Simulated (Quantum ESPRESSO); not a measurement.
# TaN (P4_2/mmc) in Quantum ESPRESSO: reference runs, part 2 of 2

Quantum ESPRESSO 7.5. Earlier steps stand in the parts before.

**3. Single point, PBE (atoms moved at random, drawn with an rms of 0.05 Å)**

File pw.in:

```
&CONTROL
  calculation = 'scf'
  prefix = 'pwscf'
  outdir = './tmp'
  pseudo_dir = './pseudo'
  tprnfor = .true.
  tstress = .true.
  disk_io = 'nowf'
/
&SYSTEM
  ibrav = 0
  nat = 4
  ntyp = 2
  ecutwfc = 60
  ecutrho = 480
  nbnd = 26
  occupations = 'smearing'
  smearing = 'fd'
  degauss = 0.00367493
/
&ELECTRONS
  conv_thr = 8d-10
  electron_maxstep = 120
  mixing_beta = 0.5
/
ATOMIC_SPECIES
Ta   180.9479 Ta_pbe_v1.uspp.F.UPF
N     14.0070 N.pbe-n-radius_5.UPF
CELL_PARAMETERS angstrom
   3.6630404800    0.0000000000    0.0000000000
   0.0000000000    3.6630404800    0.0000000000
   0.0000000000    0.0000000000    4.5604939800
ATOMIC_POSITIONS crystal
Ta     0.0039040000    0.4937960000   -0.0164480000
Ta     0.5048970000   -0.0086710000    0.5071480000
N     -0.0071940000   -0.0035620000    0.2531310000
N     -0.0066060000   -0.0019430000    0.7447260000
K_POINTS automatic
7 7 6 0 0 0
```

Potentials or basis: SSSP 1.3 efficiency PBE.

Started as:

```
> OMP_NUM_THREADS=1 pw.x -in pw.in > pw.out
```

pw.out:

```text
This program is part of the open-source Quantum ESPRESSO suite
     for quantum simulation of materials; please cite
[... 6 lines left out ...]
     --------------------
     sticks:   dense  smooth     PW     G-vecs:    dense   smooth      PW
     Sum        1829     917    277                73289    25919    4155

     Using Slab Decomposition

     bravais-lattice index     =            0
     lattice parameter (alat)  =       6.9221  a.u.
     unit-cell volume          =     412.9447 (a.u.)^3
     number of atoms/cell      =            4
     number of atomic types    =            2
     number of electrons       =        36.00
     number of Kohn-Sham states=           26
     kinetic-energy cutoff     =      60.0000  Ry
     charge density cutoff     =     480.0000  Ry
     scf convergence threshold =      8.0E-10
     mixing beta               =       0.5000
[... 203 lines left out ...]
     ethr =  2.23E-12,  avg # of iterations =  2.0

     negative rho (up, down):  2.001E-01 0.000E+00

     End of self-consistent calculation

     Number of k-points >= 100: set verbosity='high' to print the bands.

     the Fermi energy is    13.4053 ev

!    total energy              =    -324.18372421 Ry
     estimated scf accuracy    <          1.5E-11 Ry
     smearing contrib. (-TS)   =      -0.00121396 Ry
     internal energy E=F+TS    =    -324.18251025 Ry

     The total energy is F=E-TS. E is the sum of the following terms:
     one-electron contribution =     -68.20906747 Ry
     hartree contribution      =      48.60646469 Ry
     xc contribution           =     -94.89346326 Ry
     ewald contribution        =    -209.68644421 Ry

     convergence has been achieved in  15 iterations

     negative rho (up, down):  2.001E-01 0.000E+00

     Forces acting on atoms (cartesian axes, Ry/au):

     atom    1 type  1   force =    -0.00146134    0.00061905    0.01719171
     atom    2 type  1   force =    -0.00730525    0.00093787   -0.02088613
     atom    3 type  2   force =     0.00228524   -0.00015850   -0.02057594
     atom    4 type  2   force =     0.00648135   -0.00139843    0.02427036

     Total force =     0.043014     Total SCF correction =     0.000006

     Computing stress (Cartesian axis) and pressure

     negative rho (up, down):  2.001E-01 0.000E+00
          total   stress  (Ry/bohr**3)                   (kbar)     P=     -194.71
  -0.00195119   0.00000505   0.00002120         -287.03        0.74        3.12
   0.00000505  -0.00217026   0.00000965            0.74     -319.26        1.42
   0.00002120   0.00000965   0.00015063            3.12        1.42       22.16

=------------------------------------------------------------------------------=
   JOB DONE.
=------------------------------------------------------------------------------=
```

Wall time 6.6 min (1 thread of Intel Xeon Platinum 8259CL at 2.50GHz (Skylake/Cascade Lake), shared host); peak memory 0.69 GiB.

What came out:

```
Free energy            : -4410.7443 eV
Pressure               : -19.5 GPa
Largest force          : 0.647 eV/Å
Band gap on the k mesh : none (metal or under the smearing width)
```

Forces on the atoms (eV/Å):
```
Ta  -0.038  0.016  0.442
Ta  -0.188  0.024 -0.537
N    0.059 -0.004 -0.529
N    0.167 -0.036  0.624
```

Spin-orbit coupling is left out, which matters for the levels of Ta.

**4. Single point, PBE, 14.38 Å³/atom**

File pw.in:

```
&CONTROL
  calculation = 'scf'
  prefix = 'pwscf'
  outdir = './tmp'
  pseudo_dir = './pseudo'
  tprnfor = .true.
  tstress = .true.
  disk_io = 'nowf'
/
&SYSTEM
  ibrav = 0
  nat = 4
  ntyp = 2
  ecutwfc = 60
  ecutrho = 480
  nbnd = 26
  occupations = 'smearing'
  smearing = 'fd'
  degauss = 0.00367493
/
&ELECTRONS
  conv_thr = 8d-10
  electron_maxstep = 120
  mixing_beta = 0.5
/
ATOMIC_SPECIES
Ta   180.9479 Ta_pbe_v1.uspp.F.UPF
N     14.0070 N.pbe-n-radius_5.UPF
CELL_PARAMETERS angstrom
   3.5882635699    0.0000000000    0.0000000000
   0.0000000000    3.5882635699    0.0000000000
   0.0000000000    0.0000000000    4.4673965517
ATOMIC_POSITIONS crystal
Ta     0.0000000000    0.5000000000    0.0000000000
Ta     0.5000000000    0.0000000000    0.5000000000
N      0.0000000000    0.0000000000    0.2500000000
N      0.0000000000    0.0000000000    0.7500000000
K_POINTS automatic
7 7 6 0 0 0
```

Started as:

```
> OMP_NUM_THREADS=1 pw.x -in pw.in > pw.out
```

Wall time 1.8 min (1 thread of Intel Xeon Platinum 8259CL at 2.50GHz (Skylake/Cascade Lake), shared host); peak memory 0.52 GiB.

Results (log left out):

* Free energy: -4411.1262 eV
* Pressure: -9.4 GPa
* Band gap on the k mesh: none (metal or under the smearing width)

**5. Single point, PBE, 14.69 Å³/atom**

Edit pw.in of step 4 so:

```diff
@@ -29,5 +29,5 @@
 CELL_PARAMETERS angstrom
-   3.5882635699    0.0000000000    0.0000000000
-   0.0000000000    3.5882635699    0.0000000000
-   0.0000000000    0.0000000000    4.4673965517
+   3.6135338642    0.0000000000    0.0000000000
+   0.0000000000    3.6135338642    0.0000000000
+   0.0000000000    0.0000000000    4.4988581274
 ATOMIC_POSITIONS crystal
```

Started as:

```
> OMP_NUM_THREADS=1 pw.x -in pw.in > pw.out
```

It took 2.2 min on 1 thread of Intel Xeon Platinum 8259CL at 2.50GHz (Skylake/Cascade Lake), shared host; peak memory 0.53 GiB.

It converged, with:

- Free energy: -4411.0401 eV
- Pressure: -13.4 GPa
- Band gap on the k mesh: none (metal or under the smearing width)

**6. Single point, PBE, 14.99 Å³/atom**

Edit pw.in of step 5 so:

```diff
@@ -29,5 +29,5 @@
 CELL_PARAMETERS angstrom
-   3.6135338642    0.0000000000    0.0000000000
-   0.0000000000    3.6135338642    0.0000000000
-   0.0000000000    0.0000000000    4.4988581274
+   3.6384555749    0.0000000000    0.0000000000
+   0.0000000000    3.6384555749    0.0000000000
+   0.0000000000    0.0000000000    4.5298857156
 ATOMIC_POSITIONS crystal
```

Potentials or basis: SSSP 1.3 efficiency PBE.

Started as:

```
> OMP_NUM_THREADS=1 pw.x -in pw.in > pw.out
```

Wall time 2.3 min (1 thread of Intel Xeon Platinum 8259CL at 2.50GHz (Skylake/Cascade Lake), shared host); peak memory 0.54 GiB.

The run converged. Its results:

* Free energy: -4410.9255 eV
* Pressure: -16.9 GPa
* Band gap on the k mesh: none (metal or under the smearing width)

**7. Single point, PBE, 15.30 Å³/atom**

Edit pw.in of step 6 so:

```diff
@@ -29,5 +29,5 @@
 CELL_PARAMETERS angstrom
-   3.6384555749    0.0000000000    0.0000000000
-   0.0000000000    3.6384555749    0.0000000000
-   0.0000000000    0.0000000000    4.5298857156
+   3.6630404800    0.0000000000    0.0000000000
+   0.0000000000    3.6630404800    0.0000000000
+   0.0000000000    0.0000000000    4.5604939800
 ATOMIC_POSITIONS crystal
```

Started as:

```
> OMP_NUM_THREADS=1 pw.x -in pw.in > pw.out
```

Wall time 2.3 min (1 thread of Intel Xeon Platinum 8259CL at 2.50GHz (Skylake/Cascade Lake), shared host); peak memory 0.56 GiB.

Results (log left out):

| Item | Value |
| --- | --- |
| Free energy | -4410.7856 eV |
| Pressure | -20.0 GPa |
| Band gap on the k mesh | none (metal or under the smearing width) |

**8. Single point, PBE, 15.60 Å³/atom**

Edit pw.in of step 7 so:

```diff
@@ -29,5 +29,5 @@
 CELL_PARAMETERS angstrom
-   3.6630404800    0.0000000000    0.0000000000
-   0.0000000000    3.6630404800    0.0000000000
-   0.0000000000    0.0000000000    4.5604939800
+   3.6872997332    0.0000000000    0.0000000000
+   0.0000000000    3.6872997332    0.0000000000
+   0.0000000000    0.0000000000    4.5906968071
 ATOMIC_POSITIONS crystal
```

Started as:

```
> OMP_NUM_THREADS=1 pw.x -in pw.in > pw.out
```

It took 2.3 min on 1 thread of Intel Xeon Platinum 8259CL at 2.50GHz (Skylake/Cascade Lake), shared host; peak memory 0.57 GiB.

The run converged. Its results:

```
Free energy            : -4410.6232 eV
Pressure               : -22.8 GPa
Band gap on the k mesh : none (metal or under the smearing width)
```

**9. Single point, PBE, 15.91 Å³/atom**

Edit pw.in of step 8 so:

```diff
@@ -29,5 +29,5 @@
 CELL_PARAMETERS angstrom
-   3.6872997332    0.0000000000    0.0000000000
-   0.0000000000    3.6872997332    0.0000000000
-   0.0000000000    0.0000000000    4.5906968071
+   3.7112439089    0.0000000000    0.0000000000
+   0.0000000000    3.7112439089    0.0000000000
+   0.0000000000    0.0000000000    4.6205073619
 ATOMIC_POSITIONS crystal
```

Potentials or basis: SSSP 1.3 efficiency PBE.

Started as:

```
> OMP_NUM_THREADS=1 pw.x -in pw.in > pw.out
```

Wall time 2.4 min (1 thread of Intel Xeon Platinum 8259CL at 2.50GHz (Skylake/Cascade Lake), shared host); peak memory 0.58 GiB.

Results (log left out):

```
Free energy            : -4410.4410 eV
Pressure               : -25.2 GPa
Band gap on the k mesh : none (metal or under the smearing width)
```

**10. Single point, PBE, 16.22 Å³/atom**

Edit pw.in of step 9 so:

```diff
@@ -29,5 +29,5 @@
 CELL_PARAMETERS angstrom
-   3.7112439089    0.0000000000    0.0000000000
-   0.0000000000    3.7112439089    0.0000000000
-   0.0000000000    0.0000000000    4.6205073619
+   3.7348830425    0.0000000000    0.0000000000
+   0.0000000000    3.7348830425    0.0000000000
+   0.0000000000    0.0000000000    4.6499381386
 ATOMIC_POSITIONS crystal
```

Potentials or basis: SSSP 1.3 efficiency PBE.

Started as:

```
> OMP_NUM_THREADS=1 pw.x -in pw.in > pw.out
```

pw.out:

```text
This program is part of the open-source Quantum ESPRESSO suite
     for quantum simulation of materials; please cite
[... 9 lines left out ...]
     --------------------
     sticks:   dense  smooth     PW     G-vecs:    dense   smooth      PW
     Sum        1901     949    277                77657    27503    4347

     Using Slab Decomposition

     bravais-lattice index     =            0
     lattice parameter (alat)  =       7.0579  a.u.
     unit-cell volume          =     437.7214 (a.u.)^3
     number of atoms/cell      =            4
     number of atomic types    =            2
     number of electrons       =        36.00
     number of Kohn-Sham states=           26
     kinetic-energy cutoff     =      60.0000  Ry
     charge density cutoff     =     480.0000  Ry
     scf convergence threshold =      8.0E-10
     mixing beta               =       0.5000
     number of iterations used =            8  plain     mixing
     Exchange-correlation= PBE
                           (   1   4   3   4   0   0   0)

     celldm(1)=   7.057906  celldm(2)=   0.000000  celldm(3)=   0.000000
     celldm(4)=   0.000000  celldm(5)=   0.000000  celldm(6)=   0.000000

     crystal axes: (cart. coord. in units of alat)
               a(1) = (   1.000000   0.000000   0.000000 )
               a(2) = (   0.000000   1.000000   0.000000 )
               a(3) = (   0.000000   0.000000   1.245002 )

     reciprocal axes: (cart. coord. in units 2 pi/alat)
               b(1) = (  1.000000  0.000000  0.000000 )
               b(2) = (  0.000000  1.000000  0.000000 )
               b(3) = (  0.000000  0.000000  0.803211 )

     PseudoPot. # 1 for Ta read from file:
     Ta_pbe_v1.uspp.F.UPF
     Pseudo is Ultrasoft + core correction, Zval = 13.0
     Generated by new atomic code, or converted to UPF format
     Using radial grid of  921 points,  7 beta functions with:
                l(1) =   0
                l(2) =   0
                l(3) =   1
                l(4) =   1
                l(5) =   2
                l(6) =   2
                l(7) =   3
     Q(r) pseudized with  6 coefficients,  rinner =    1.300   1.300   1.300
                                                       1.300   1.300   1.300
                                                       1.300

     PseudoPot. # 2 for N  read from file:
     N.pbe-n-radius_5.UPF
     Pseudo is Ultrasoft + core correction, Zval =  5.0
     Generated using "atomic" code by A. Dal Corso  v.5.1
     Using radial grid of 1085 points,  4 beta functions with:
                l(1) =   0
                l(2) =   0
                l(3) =   1
                l(4) =   1
     Q(r) pseudized with 0 coefficients

     atomic species   valence    mass     pseudopotential
     Ta               13.00   180.94790     Ta( 1.00)
     N                 5.00    14.00700     N ( 1.00)

     16 Sym. Ops., with inversion, found ( 8 have fractional translation)

   Cartesian axes

     site n.     atom                  positions (alat units)
         1        Ta     tau(   1) = (   0.0000000   0.5000000   0.0000000  )
         2        Ta     tau(   2) = (   0.5000000   0.0000000   0.6225012  )
         3        N      tau(   3) = (   0.0000000   0.0000000   0.3112506  )
         4        N      tau(   4) = (   0.0000000   0.0000000   0.9337518  )

     number of k points=    40  Fermi-Dirac smearing, width (Ry)=  0.0037
                       cart. coord. in units 2pi/alat
        k(    1) = (   0.0000000   0.0000000   0.0000000), wk =   0.0068027
        k(    2) = (   0.0000000   0.0000000   0.1338686), wk =   0.0136054
        k(    3) = (   0.0000000   0.0000000   0.2677371), wk =   0.0136054
        k(    4) = (   0.0000000   0.0000000  -0.4016057), wk =   0.0068027
        k(    5) = (   0.0000000   0.1428571   0.0000000), wk =   0.0272109
        k(    6) = (   0.0000000   0.1428571   0.1338686), wk =   0.0544218
[... 32 lines left out ...]
        k(   39) = (   0.4285714   0.4285714   0.2677371), wk =   0.0544218
        k(   40) = (   0.4285714   0.4285714  -0.4016057), wk =   0.0272109

     Dense  grid:    77657 G-vectors     FFT dimensions: (  50,  50,  64)

     Smooth grid:    27503 G-vectors     FFT dimensions: (  36,  36,  48)

     Initial potential from superposition of free atoms

     starting charge      35.9978, renormalised to      36.0000

     negative rho (up, down):  1.869E-01 0.000E+00
     Starting wfcs are   34 randomized atomic wfcs

     Self-consistent Calculation

     iteration #  1     ecut=    60.00 Ry     beta= 0.50
     Davidson diagonalization with overlap
     ethr =  1.00E-02,  avg # of iterations =  2.0

     negative rho (up, down):  1.912E-01 0.000E+00
[... 130 lines left out ...]
     iteration # 16     ecut=    60.00 Ry     beta= 0.50
     Davidson diagonalization with overlap
     ethr =  1.10E-11,  avg # of iterations =  3.6

     negative rho (up, down):  1.976E-01 0.000E+00

     End of self-consistent calculation

          k = 0.0000 0.0000 0.0000 (  3469 PWs)   bands (ev):

   -56.8641 -56.8524 -23.4190 -23.2396 -23.2087 -23.2087 -23.1017 -23.1017
    -4.0082  -0.4459   4.7380   7.1749   7.1749   8.1335   9.0457   9.0457
    10.9349  12.7574  13.6572  13.6760  14.0701  14.0701  14.5937  15.8075
    17.0691  18.5678
[... 269 lines left out ...]
   -56.8559 -56.8559 -23.3275 -23.3275 -23.2607 -23.2607 -23.1624 -23.1624
    -2.0250  -2.0250   7.2888   7.2888   7.3768   7.3768   9.4442   9.4442
    10.9339  10.9339  13.5250  13.5250  14.5402  14.5402  14.8465  14.8465
    16.9664  16.9664

     the Fermi energy is    12.4758 ev

!    total energy              =    -324.14675131 Ry
     estimated scf accuracy    <          2.6E-10 Ry
     smearing contrib. (-TS)   =      -0.00113784 Ry
     internal energy E=F+TS    =    -324.14561348 Ry

     The total energy is F=E-TS. E is the sum of the following terms:
     one-electron contribution =     -73.64888397 Ry
     hartree contribution      =      50.01253595 Ry
     xc contribution           =     -94.68757013 Ry
     ewald contribution        =    -205.82169533 Ry

     convergence has been achieved in  16 iterations

     negative rho (up, down):  1.976E-01 0.000E+00

     Forces acting on atoms (cartesian axes, Ry/au):

     atom    1 type  1   force =     0.00000000    0.00000000    0.00000000
     atom    2 type  1   force =     0.00000000    0.00000000    0.00000000
     atom    3 type  2   force =     0.00000000    0.00000000    0.00000000
     atom    4 type  2   force =     0.00000000    0.00000000    0.00000000

     Total force =     0.000000     Total SCF correction =     0.000000

     Computing stress (Cartesian axis) and pressure

     negative rho (up, down):  1.976E-01 0.000E+00
          total   stress  (Ry/bohr**3)                   (kbar)     P=     -273.77
  -0.00256951   0.00000000   0.00000000         -377.99        0.00        0.00
   0.00000000  -0.00256951   0.00000000            0.00     -377.99        0.00
   0.00000000   0.00000000  -0.00044422            0.00        0.00      -65.35

=------------------------------------------------------------------------------=
   JOB DONE.
=------------------------------------------------------------------------------=
```

Run time: 2.2 min. Hardware: 1 thread of Intel Xeon Platinum 8259CL at 2.50GHz (Skylake/Cascade Lake), shared host; peak memory 0.59 GiB.

What came out:

```
Free energy            : -4410.2412 eV
Pressure               : -27.4 GPa
Band gap on the k mesh : none (metal or under the smearing width)
```

**11. Equation of state, PBE**

Potentials or basis: SSSP 1.3 efficiency PBE.

No new run: the results of the series are fitted here.

Results:

| Property | Result |
| --- | --- |
| Equilibrium volume | 13.78 Å³/atom (rough: see the caveat) |
| Bulk modulus at fixed shape and positions | 239 GPa (rough) |

Energy against volume, from the lowest point:
```csv
volume (Å³/atom),energy (meV/atom)
14.380,0.00
14.686,21.53
14.992,50.18
15.298,85.15
15.604,125.74
15.910,171.30
16.216,221.25
```

Caveat: the minimum lies near or beyond the end of the volumes run; the cell was scaled at fixed shape and fractional positions, which overstates the stiffness of a crystal with free parameters, most of all of layers and chains. Spin-orbit coupling is left out, which matters for the levels of Ta.

**12. Overview**

| task | cell | gap on the mesh (eV) | pressure (GPa) |
| --- | --- | --- | --- |
| single point | as given | none | -20.0 |
| single point | atoms moved at random, drawn with an rms of 0.05 Å | none | -19.5 |
| equation of state | as given | - | - |

Alike in all rows: level PBE; potentials or basis SSSP 1.3 efficiency PBE; no spin polarisation; k mesh 7 × 7 × 6; cutoff (eV) 816; smearing fermi-dirac 0.05 eV.

Caveats: so large a pressure means that the cell lies far from this level's equilibrium, or that cutoff or potentials fall short (some runs); the minimum lies near or beyond the end of the volumes run (some runs); the cell was scaled at fixed shape and fractional positions, which overstates the stiffness of a crystal with free parameters, most of all of layers and chains (some runs).

Absolute energies hang on the potentials; compare differences alone.
